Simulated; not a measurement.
**Trial structures of LiSbBr6**

LiSbBr6 was placed in 8 structures, borrowed from other compounds or built from prototypes, and relaxed with PBEsol and then r2SCAN+rVV10, symmetry kept. Energies are static, from a final single point; gaps are the least over its mesh and special points. The cells were built from prototypes, so some may not be known phases; spin polarisation is off.

```json
{"start": "AlSiNi6 type (No. 123)", "ends in": "P4/mmm", "volume (Å³/atom)": "28.23", "energy, r2SCAN+rVV10 (meV/atom)": "592", "gap, r2SCAN+rVV10 (eV)": "metal", "shaken (PBEsol)": "falls 478 meV"}
{"start": "MgZrF6 type (No. 225)", "ends in": "Fm-3m", "volume (Å³/atom)": "37.30", "energy, r2SCAN+rVV10 (meV/atom)": "173", "gap, r2SCAN+rVV10 (eV)": "metal", "shaken (PBEsol)": "falls 115 meV"}
{"start": "TaNbAl6 type (No. 123)", "ends in": "P4/mmm", "volume (Å³/atom)": "26.56", "energy, r2SCAN+rVV10 (meV/atom)": "564", "gap, r2SCAN+rVV10 (eV)": "metal", "shaken (PBEsol)": "falls 396 meV"}
{"start": "LaAlH6 type (No. 166)", "ends in": "R-3m", "volume (Å³/atom)": "36.51", "energy, r2SCAN+rVV10 (meV/atom)": "26", "gap, r2SCAN+rVV10 (eV)": "0.69", "shaken (PBEsol)": "falls 5 meV"}
{"start": "BaTiF6 type (No. 166)", "ends in": "R-3m", "volume (Å³/atom)": "36.53", "energy, r2SCAN+rVV10 (meV/atom)": "26", "gap, r2SCAN+rVV10 (eV)": "0.69", "shaken (PBEsol)": "falls 5 meV"}
{"start": "KCrF6 type (No. 148)", "ends in": "R-3", "volume (Å³/atom)": "31.42", "energy, r2SCAN+rVV10 (meV/atom)": "0", "gap, r2SCAN+rVV10 (eV)": "1.26", "shaken (PBEsol)": "returns (8 atoms)"}
{"start": "LiVF6 type (No. 225)", "ends in": "Fm-3m", "volume (Å³/atom)": "37.31", "energy, r2SCAN+rVV10 (meV/atom)": "173", "gap, r2SCAN+rVV10 (eV)": "metal", "shaken (PBEsol)": "falls 174 meV"}
{"start": "MgTiF6 type (No. 148)", "ends in": "R-3", "volume (Å³/atom)": "28.28", "energy, r2SCAN+rVV10 (meV/atom)": "14", "gap, r2SCAN+rVV10 (eV)": "1.14", "shaken (PBEsol)": "returns (8 atoms)"}
```
Energies count from the lowest cell; the last column tells what a randomly displaced small cell does when relaxed without symmetry, which tests only the distortions that fit it.

Of the symmetric cells the lowest is the one started from KCrF6 type (No. 148), which ends in R-3 (No. 148), 14 meV an atom below the next (MgTiF6 type (No. 148)). With PBEsol alone and the shaken cells counted, the lowest of the cells computed is the shaken one from LiVF6 type (No. 225) (R3), about 21 meV an atom below the lowest symmetric cell, that from KCrF6 type (No. 148). Other structures, not tried here, could lie lower.

The start from BaTiF6 type (No. 166) relaxes into the same structure as LaAlH6 type (No. 166). The start from MgZrF6 type (No. 225) relaxes into the same structure as LiVF6 type (No. 225). The cells shaken are PBEsol's, whose volumes can differ from those tabled by ten per cent. The falls are PBEsol's, in meV an atom on the shaken cell's own mesh; a cell that falls isn't a minimum, and its place in the table may change once it distorts.

The cells in order of energy (the first three):
- KCrF6 type (No. 148): R-3, 31.42 Å³ an atom. Around Li lie 6 Br at 2.74 Å; around Sb lie 6 Br at 2.58 Å; around Br lie 1 Sb at 2.58 Å and 1 Li at 2.74 Å.
- MgTiF6 type (No. 148): R-3, 28.28 Å³ an atom. Li has 6 Br at 2.74 Å; Sb has 6 Br at 2.59 Å; Br has 1 Sb at 2.59 Å and 1 Li at 2.74 Å.
- LaAlH6 type (No. 166): R-3m, 36.51 Å³ an atom. Around Li lie 6 Br at 2.75 Å; around Sb lie 6 Br at 2.58 Å; around Br lie 1 Sb at 2.58 Å and 1 Li at 2.75 Å.

The lowest symmetric cell:
```yaml
crystal:
  lattice:
    - [5.71172, 3.29766, 2.22432]
    - [-5.71172, 3.29766, 2.22432]
    - [0.00000, -6.59533, 2.22432]
  atoms:
    - { symbol: Li, position: [0.00000, 0.00000, 0.00000] }
    - { symbol: Sb, position: [0.50000, 0.50000, 0.50000] }
    - { symbol: Br, position: [0.45564, 0.25774, 0.09426] }
    - { symbol: Br, position: [0.25774, 0.09426, 0.45564] }
    - { symbol: Br, position: [0.90574, 0.54436, 0.74226] }
    - { symbol: Br, position: [0.74226, 0.90574, 0.54436] }
    - { symbol: Br, position: [0.54436, 0.74226, 0.90574] }
    - { symbol: Br, position: [0.09426, 0.45564, 0.25774] }
```

No spin-orbit coupling is included; it can move band edges with weight on the heavy atoms by tenths of an eV.

For some runs the program warns that the potential is rough where the density is thin, which bears on the empty states there.

Wall time of the runs with 8 atoms in the input: r2SCAN+rVV10 single point (8 runs), 11 to 35 s each; PBEsol relaxation (16 runs), 7.6 s to 6.7 min each; r2SCAN+rVV10 relaxation (8 runs), 26 s to 2.3 min each. They ran on 4 threads of various Arm Neoverse processors. Launch command: `dft run input.yaml --threads 4 --pin off --max-ram 4608MiB --backend cpu --events-out ev --progress --plain --runs-dir out`. Each time covers all that its run computed. The hosts were shared, so the times are rough. The program was a development build.
